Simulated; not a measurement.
# LaC2 (CaC2 type): response to moved atoms and strain

Aim: move atoms of LaC2 (CaC2 type) or strain its cell, and read the forces, the stress and the rise in energy.

Program: an electronic-structure code. Level of theory: DFT r²SCAN, scalar-relativistic, plane waves, PAW. These are calculated values, not measurements.

1 further run of the same task is left out (set aside as unsound or not needed).

## 1. Starting point

It takes space group I4/mmm (No. 139, tetragonal). The conventional cell has a = 3.955 Å, b = 3.955 Å, c = 6.572 Å, α = 90.00°, β = 90.00°, γ = 90.00°. La (site symmetry 4/mmm) is surrounded by 10 C at 2.64 to 2.87 Å. Around C (site symmetry 4mm) lie 1 C at 1.29 Å.

As a file:

```cif
data_structure
_symmetry_space_group_name_H-M 'I4/mmm'
_symmetry_Int_Tables_number 139
_cell_length_a 3.9549
_cell_length_b 3.9549
_cell_length_c 6.5722
_cell_angle_alpha 90.000
_cell_angle_beta 90.000
_cell_angle_gamma 90.000
_cell_volume 102.80
loop_
_atom_site_label
_atom_site_type_symbol
_atom_site_symmetry_multiplicity
_atom_site_Wyckoff_symbol
_atom_site_fract_x
_atom_site_fract_y
_atom_site_fract_z
_atom_site_occupancy
La1 La 2 a 0.00000 0.00000 0.00000 1
C1 C 4 e 0.00000 0.00000 0.40206 1
```

An earlier run at r²SCAN left this cell at 17.133 Å³/atom and 0.01 GPa (12×12×12 mesh).

The changes: atom 2 (C) moved 0.02 Å along x; strain e1 = +0.03, atoms carried along; all atoms moved at random (σ = 0.06 Å), cell strained at random (1 %).

## 2. Atom 2 (C) moved 0.02 Å along x

input.yaml reads:

```yaml
crystal:
  lattice:
    - [-1.9774356893, 1.9774356893, 3.2860841273]
    - [1.9774356893, -1.9774356893, 3.2860841273]
    - [1.9774356893, 1.9774356893, -3.2860841273]
  atoms:
    - { symbol: La, position: [0.0, 0.0, 0.0] }
    - { symbol: C, position: [0.4020595051, 0.4071165596, 0.0050570545] }
    - { symbol: C, position: [0.5979404949, 0.5979404949, 0.0] }
basis:
  ecutwfc: 500
  ecutrho_ratio: 4
kpoints:
  mp_grid: { grid: [12, 12, 12] }
hamiltonian:
  xc: r2scan
scf:
  occupations: { method: gaussian, width: 0.05 }
output:
  forces: true
  stress: true
  eigenvalues: true
  write_density: true
  write_potential: true
  elf: true
  volumetric_format: npy
```

Command:

```
dft run input.yaml --threads 2 --pin off --max-ram 3072MiB --backend cpu --events-out ev --progress --plain --runs-dir out
```

The program printed:

```text
Warning: RAYON_NUM_THREADS=2 ignored (pool sized by the plan → 2); use --threads N
Engine: dft, x86_64-unknown-linux-gnu
Pseudopotentials: kind: paw
Pseudopotential: La, paw, valence charge 11, recommended cutoff 500 eV (meta_gga), La.paw
Pseudopotential: C, paw, valence charge 4, recommended cutoff 500 eV (meta_gga), C.paw
Functional definition: r2SCAN
  parameter k0 = 0.174
  parameter k1 = 0.065
  parameter a1 = 4.9479
  exchange = r2scan_x(k0 = k0, k1 = k1, a1 = a1)
  correlation = r2scan_c
Crystal: 3 atoms, lattice volume = 51.398 Å³
Basis set: ecut = 500 eV, 1275 PW (Γ), exchange–correlation on 128×128×128 points (64 copies of the dense FFT grid, shifted against one another)
Bands: 14, of which v1, the nominal top of the filled ones, is band 10 counted from 1 (9 counted from 0)
Symmetry: 2 space group operations
Space group: Cm (ITA 8), of the structure as read, at distance tolerance 3.7e-5 Å
k-points: 476 of 1728 (time reversal used)
Non-local potential: La, projectors of the file, l = 0: 3, l = 1: 2, l = 2: 2, l = 3: 3
Non-local potential: C, projectors of the file, l = 0: 2, l = 1: 2, l = 2: 1
PAW form: soft (Blöchl's): semilocal exchange-correlation on the pseudo side does not see the compensation charge
PAW frozen core: La, regenerated for the run's functional (the file was generated under x = pbe(κ = 0.804, μ = 0.2195149727645171), c = pbe(β = 0.06672455060314922))
PAW frozen core: C, regenerated for the run's functional (the file was generated under x = pbe(κ = 0.804, μ = 0.2195149727645171), c = pbe(β = 0.06672455060314922))
PAW one-centre angular grid: La, 974 points (default); XC on 160 Gauss nodes
PAW one-centre angular grid: C, 302 points (default); XC on 239 of its mesh's 2573 points in the sphere
Initial density: superposition of atomic densities (neutral atoms: chi_scale 0, normalization atom), corrected by the library's trained network
Initial wavefunctions: pseudopotential atomic-orbital guess
Functional: x = r2scan, c = r2scan; τ floored in thin density (d = 2e-4 eV/Å³)
SCF iter   1: F=—  HF=-6768.954464 eV  |F-HF|=—  |Δ(HF+E_count)|=         —  Δρ=8.87e-3  dr2=6.40e-2  dr2_τ=3.14e-1  ethr=1.77e-3  ⟨swp⟩=4.3  Hψ=33135  notcnv=0
preconditioner: auto → Kerker (q_TF=auto, 2.311 Å⁻¹)  [metal: Δε(μ)=0.006 eV  Ē_g=12.390 eV  σ=0.050 eV  W_gap=0.06  n_scr=14 (ndim 8)  ℏωp=21.4 eV  f_vac=0.000  D(μ)=0.96/eV (n_scr^D=0)]
SCF iter   2: F=—  HF=-6768.984394 eV  |F-HF|=—  |Δ(HF+E_count)|=   2.99e-2  Δρ=5.02e-3  dr2=1.79e-2  dr2_τ=5.72e-4  ethr=3.37e-4  ⟨swp⟩=2.7  Hψ=16255  notcnv=0  defer=200
SCF iter   3: F=—  HF=-6768.978706 eV  |F-HF|=—  |Δ(HF+E_count)|=   5.69e-3  Δρ=1.03e-3  dr2=3.71e-4  dr2_τ=2.64e-5  ethr=9.41e-5  ⟨swp⟩=3.3  Hψ=14077  notcnv=0  defer=204
SCF iter   4: F=—  HF=-6768.978857 eV  |F-HF|=—  |Δ(HF+E_count)|=   1.51e-4  Δρ=2.87e-4  dr2=4.66e-5  dr2_τ=1.26e-6  ethr=1.95e-6  ⟨swp⟩=2.4  Hψ=13236  notcnv=0  defer=199
SCF iter   5: F=—  HF=-6768.978869 eV  |F-HF|=—  |Δ(HF+E_count)|=   1.17e-5  Δρ=4.91e-5  dr2=8.19e-7  dr2_τ=4.19e-8  ethr=2.46e-7  ⟨swp⟩=2.0  Hψ=10596  notcnv=0  defer=199
SCF iter   6: F=-6768.978870 eV  HF=-6768.978870 eV  |F-HF|=1.80e-8  |Δ(HF+E_count)|=   9.09e-7  Δρ=7.55e-6  dr2=2.60e-8  dr2_τ=1.04e-9  ethr=5.26e-10  ⟨swp⟩=12.3  Hψ=55412  notcnv=0
SCF 1 converged in 6 iterations: F = -6768.978870 eV  dr2 = 2.60e-8
  Residual-converged pass: ⟨swp⟩=1.0  Hψ=8574  notcnv=0  max |occ|·‖R‖ = 7.1e-9 eV (tolerance 1.0e-8 eV)  dr2=2.60e-8  dr2_τ=1.04e-9  dr2_onsite=2.56e-9  max |Δocc| = 3.4e-10
SCF converged after 6 iterations
Free energy (F): -6768.978870 eV
Harris-Foulkes:  -6768.978870 eV  (|F-HF|=1.80e-8)
Internal energy: -6768.977728 eV  (E = F + TS)
E sigma→0 (E₀):  -6768.978299 eV
Entropy (-TS):   -0.001141 eV (-0.380 meV/atom)
Fermi energy:    10.509882 eV
--- Per-component energies (eV) ---
  E_band       = -40.038707
  E_kinetic    = 365.017719
  E_local      = -514.923734  (includes V_loc(G=0)·N_el)
  E_nonlocal   = 149.377563
  E_hartree    = 155.085957
  E_xc         = -225.734649
  E_vxc        = -289.075023  (∫ρ·V_xc dr)
  E_paw        = -5638.847056  (= ΣΔE_a)
  E_vpaw       = -75.580240  (= ΣTr[D̂ρ^β])
  E_aug_tail   = 0.000007  (compensation charges beyond the density's cutoff)
  E_vtau       = 14.971084  (kinetic-family band-sum trace: ∫τ·v_τ [+ j·A + Jᵃ·Aᵃ] dr)
  E_ewald      = -1058.972499
  E_core_change = 0.018965  (= ΣΔE_core)
  E_smearing   = -0.001141  (= −TS)
  E_closure    = -0.000000  (closes the sum)
  Σ components = -6768.978870   (vs F -6768.978870, Δ=0.00e0)
--- Forces (eV/Å), atoms counted from 1 ---
  atom   1  La     0.05951905     0.00000000     0.00006270
  atom   2  C     -0.09164056     0.00000000     0.00293942
  atom   3  C      0.03213182     0.00000000    -0.00299356
  max |Σ_I F_I| component: 1.03e-5 eV/Å
--- Stress (GPa, compression-positive) ---
        0.006145       0.000000      -0.093925
        0.000000       0.012095       0.000000
       -0.093924       0.000000      -0.022400
  P = ⅓ Tr σ = -0.0014 GPa (-0.014 kbar)
--- Band table (eV; the first three rows and the last of 476) ---
  k-point 0: bands = ["-23.3059", "-6.4157", "-6.4153", "-6.2533", "-5.3651", "4.8958", "5.3386", "6.9618", "6.9620", "10.3695", "10.3697", "11.1621", "12.5799", "13.2109"]
  k-point 1: bands = ["-23.2978", "-6.6844", "-6.4451", "-6.2679", "-5.0590", "4.8417", "5.3611", "6.6035", "6.9297", "10.1299", "10.6637", "11.4215", "12.6992", "13.1970"]
  k-point 2: bands = ["-23.2760", "-7.0614", "-6.5257", "-6.3083", "-4.6374", "4.7377", "5.3438", "6.1247", "6.8823", "9.6079", "11.4155", "12.0431", "12.9061", "13.0710"]
  k-point 475: bands = ["-23.2422", "-6.9727", "-6.5723", "-6.5719", "-5.2886", "4.4234", "6.7601", "6.7606", "7.3967", "9.8898", "12.9877", "13.0169", "13.0554", "13.0653"]
```

Run time: 62 s. Hardware: 2 threads of Intel Xeon Platinum 8259CL at 2.50GHz (Skylake/Cascade Lake), shared host; peak memory 0.94 GiB.

Result: volume 17.133 Å³/atom, pressure 0.00 GPa, metallic.

Forces on the atoms, as numbers:

```csv
atom,x (eV/Å),y (eV/Å),z (eV/Å)
La1,0.060,0.000,0.000
C2,-0.092,0.000,0.003
C3,0.032,0.000,-0.003
```

Axes a, b and c in the maps are those of this run's conventional cell (a, b, c = 7.670, 3.955, 3.955 Å).

Density in a lattice plane of the grid's cell (edges 7.67 and 3.95 Å, at 0.000 of the third edge), which holds La and C.

Values in e/Å³, 6 rows by 12 columns:
```
1.59 0.51 0.07 0.04 0.04 0.07 0.13 0.32 0.59 0.35 0.58 1.60
0.22 0.06 0.04 0.04 0.11 0.33 0.80 1.47 1.71 0.37 0.27 0.48
0.05 0.06 0.06 0.11 0.63 1.55 2.61 1.58 0.67 0.12 0.06 0.06
0.22 0.48 0.27 0.36 1.71 1.51 0.84 0.35 0.11 0.04 0.04 0.06
1.59 1.60 0.58 0.36 0.62 0.34 0.14 0.07 0.04 0.04 0.07 0.51
1.34 1.59 0.29 0.11 0.10 0.06 0.05 0.06 0.10 0.11 0.29 1.59
```
Columns run along the first of these edges and rows up along the second, over one cell in 12 and 6 even steps from the bottom left corner. Atoms in the plane (fractional): La at (0.00, 0.00), C at (0.60, 0.59), C at (0.40, 0.40).

ELF in the same plane.

Ten even steps from ' ' (0.02) to '@' (0.92):
```
--%%@@++    ....          ::==**%%%%++..++%%**::
@@%%==              ..::==**##%%@@@@##::++%%@@%%
++..          ..::++****####++++@@@@##::--##%%%%
            ..==##%%####@@##  ::@@@@**....::::..
            --%%@@##--##@@**--##@@%%--          
    ::::....++@@@@::  ##@@####%%##==..          
++%%%%##--..##@@@@==++####****++--..          ..
@@%%@@%%++::##@@@@%%##**==--..              ==%%
--::**%%++..++%%%%##==::          ....    ++@@%%
  ::%%%%--  --++==::          ::====--  --%%%%::
```
Columns run along the first of these edges and rows up along the second, over one cell in 24 and 10 even steps from the bottom left corner. Atoms in the plane (fractional): La at (0.00, 0.00), C at (0.60, 0.59), C at (0.40, 0.40).

Both are smooth fields of the valence electrons: close to the nuclei they are not physical.

The highest ELF values outside the cores: 0.93 beside C, off the lines to its neighbours, 0.7 Å from C; 0.89 on the C–C line, 0.6 Å from C.

## 3. Strain e1 = +0.03, atoms carried along

input.yaml reads:

```yaml
crystal:
  lattice:
    - [-2.03675876, 1.9774356893, 3.2860841273]
    - [2.03675876, -1.9774356893, 3.2860841273]
    - [2.03675876, 1.9774356893, -3.2860841273]
  atoms:
    - { symbol: La, position: [0.0, 0.0, 0.0] }
    - { symbol: C, position: [0.4020595051, 0.4020595051, 0.0] }
    - { symbol: C, position: [0.5979404949, 0.5979404949, 0.0] }
basis:
  ecutwfc: 500
  ecutrho_ratio: 4
kpoints:
  mp_grid: { grid: [12, 12, 12] }
hamiltonian:
  xc: r2scan
scf:
  occupations: { method: gaussian, width: 0.05 }
output:
  forces: true
  stress: true
  eigenvalues: true
```

Command:

```
dft run input.yaml --threads 2 --pin off --max-ram 3072MiB --backend cpu --events-out ev --progress --plain --runs-dir out
```

The program printed, shortened:

```text
Warning: RAYON_NUM_THREADS=2 ignored (pool sized by the plan → 2); use --threads N
[...]
[... 4 set-up lines as earlier in the session ...]
[...]
Crystal: 3 atoms, lattice volume = 52.940 Å³
Basis set: ecut = 500 eV, 1323 PW (Γ), exchange–correlation on 128×128×128 points (64 copies of the dense FFT grid, shifted against one another)
Bands: 14, of which v1, the nominal top of the filled ones, is band 10 counted from 1 (9 counted from 0)
Symmetry: 8 space group operations
Space group: Immm (ITA 71), of the structure as read, at distance tolerance 3.8e-5 Å
k-points: 280 of 1728
[...]
SCF iter   1: F=—  HF=-6768.942382 eV  |F-HF|=—  |Δ(HF+E_count)|=         —  Δρ=8.95e-3  dr2=6.93e-2  dr2_τ=3.08e-1  ethr=1.77e-3  ⟨swp⟩=4.3  Hψ=19537  notcnv=0
[...]
SCF iter   6: F=-6768.960801 eV  HF=-6768.960801 eV  |F-HF|=8.67e-9  |Δ(HF+E_count)|=   9.56e-7  Δρ=1.00e-5  dr2=8.56e-8  dr2_τ=1.66e-9  ethr=5.26e-10  ⟨swp⟩=8.3  Hψ=22563  notcnv=0
[...]
SCF converged after 6 iterations
Free energy (F): -6768.960801 eV
[...]
E sigma→0 (E₀):  -6768.960389 eV
Entropy (-TS):   -0.000825 eV (-0.275 meV/atom)
Fermi energy:    10.203762 eV
[...]
--- Forces (eV/Å), atoms counted from 1 ---
  atom   1  La     0.00000000     0.00000000     0.00000000
  atom   2  C      0.00000000     0.00000000     0.01109871
  atom   3  C     -0.00000000     0.00000000    -0.01109871
[...]
--- Stress (GPa, compression-positive) ---
       -3.909179       0.000000       0.000000
        0.000000      -2.182993      -0.000000
        0.000000      -0.000000      -0.677806
  P = ⅓ Tr σ = -2.2567 GPa (-22.567 kbar)
--- Band table (eV; the first three rows and the last of 280) ---
  k-point 0: bands = ["-23.7532", "-6.8855", "-6.8564", "-6.7126", "-5.6523", "4.5787", "5.0529", "6.5828", "6.6425", "9.8799", "10.1847", "10.8626", "12.1435", "12.7334"]
[...]
```

Wall time 15 s (2 threads of Intel Xeon Platinum 8259CL at 2.50GHz (Skylake/Cascade Lake), shared host); peak memory 0.68 GiB.

In short: volume 17.647 Å³/atom, pressure -2.26 GPa, a metal on this mesh.

## 4. All atoms moved at random (σ = 0.06 Å), cell strained at random (1 %)

input.yaml reads:

```yaml
crystal:
  lattice:
    - [-1.9382215665, 2.0056906263, 3.3191414677]
    - [2.0383941477, -1.8703115784, 3.297955606]
    - [1.9436971064, 1.8757871183, -3.2376757016]
  atoms:
    - { symbol: La, position: [0.0070669493, -0.0032609912, -0.0042925014] }
    - { symbol: C, position: [0.3851368357, 0.4099801793, -0.0077691548] }
    - { symbol: C, position: [0.607796215, 0.5932808119, 0.0120616562] }
basis:
  ecutwfc: 500
  ecutrho_ratio: 4
kpoints:
  mp_grid: { grid: [12, 12, 12] }
hamiltonian:
  xc: r2scan
scf:
  occupations: { method: gaussian, width: 0.05 }
output:
  forces: true
  stress: true
  eigenvalues: true
```

Command:

```
dft run input.yaml --threads 2 --pin off --max-ram 3072MiB --backend cpu --events-out ev --progress --plain --runs-dir out
```

The program printed, shortened:

```text
Warning: RAYON_NUM_THREADS=2 ignored (pool sized by the plan → 2); use --threads N
[...]
[... 4 set-up lines as earlier in the session ...]
[...]
Crystal: 3 atoms, lattice volume = 51.105 Å³
Basis set: ecut = 500 eV, 1279 PW (Γ), exchange–correlation on 128×128×128 points (64 copies of the dense FFT grid, shifted against one another)
Bands: 14, of which v1, the nominal top of the filled ones, is band 10 counted from 1 (9 counted from 0)
Symmetry: 1 space group operations
Space group: P1 (ITA 1), of the structure as read, at distance tolerance 3.7e-5 Å
k-points: 868 of 1728 (time reversal used)
[...]
SCF iter   1: F=—  HF=-6768.908018 eV  |F-HF|=—  |Δ(HF+E_count)|=         —  Δρ=8.86e-3  dr2=6.16e-2  dr2_τ=3.14e-1  ethr=1.77e-3  ⟨swp⟩=4.4  Hψ=60373  notcnv=0
[...]
SCF iter   7: F=-6768.933560 eV  HF=-6768.933560 eV  |F-HF|=9.16e-9  |Δ(HF+E_count)|=   1.11e-7  Δρ=6.91e-6  dr2=3.38e-8  dr2_τ=7.60e-10  ethr=5.26e-10  ⟨swp⟩=8.1  Hψ=64827  notcnv=0
[...]
SCF converged after 7 iterations
Free energy (F): -6768.933560 eV
[...]
E sigma→0 (E₀):  -6768.932917 eV
Entropy (-TS):   -0.001287 eV (-0.429 meV/atom)
Fermi energy:    10.588621 eV
[...]
--- Forces (eV/Å), atoms counted from 1 ---
  atom   1  La     0.28263064    -0.12555154    -0.29002535
  atom   2  C     -0.31506699     0.36622171     0.04942384
  atom   3  C      0.03245462    -0.24067342     0.24059146
[...]
--- Stress (GPa, compression-positive) ---
        0.570754      -0.224608      -0.613938
       -0.224608       2.286342      -0.133151
       -0.613936      -0.133150      -1.567477
  P = ⅓ Tr σ = 0.4299 GPa (4.299 kbar)
--- Band table (eV; the first three rows and the last of 868) ---
  k-point 0: bands = ["-23.2339", "-6.3641", "-6.3271", "-6.1717", "-5.3179", "4.9114", "5.4118", "7.0000", "7.0623", "10.2828", "10.4613", "11.3762", "12.6546", "13.2794"]
[...]
```

Run time: 79 s. Hardware: 2 threads of Intel Xeon Platinum 8259CL at 2.50GHz (Skylake/Cascade Lake), shared host; peak memory 1.3 GiB.

This gives: volume 17.035 Å³/atom, pressure 0.43 GPa, a metal on this mesh.

Forces on the atoms, as numbers:

```csv
atom,x (eV/Å),y (eV/Å),z (eV/Å)
La1,0.283,-0.126,-0.290
C2,-0.315,0.366,0.049
C3,0.032,-0.241,0.241
```

## 5. Results

| change | change of free energy (meV/atom) | largest force (eV/Å) | largest change of stress (GPa) |
| --- | --- | --- | --- |
| atom 2 (C) moved 0.02 Å along x | 0.31 | 0.092 | 0.09 |
| strain e1 = +0.03, atoms carried along | 6.33 | 0.011 | 3.91 |
| all atoms moved at random (σ = 0.06 Å), cell strained at random (1 %) | 15.41 | 0.486 | 2.28 |

Moving atom 2 by 0.02 Å meets a restoring force of 0.092 eV/Å along the move, a force constant of about 4.6 eV/Å². The strain e1 = +0.03 changes that stress component by -3.91 GPa (compression positive), a ratio of 130 GPa; that is a secant over a finite strain with the atoms carried along, not the elastic constant. No change lowers the energy by more than 0.5 meV/atom; other distortions weren't tried.
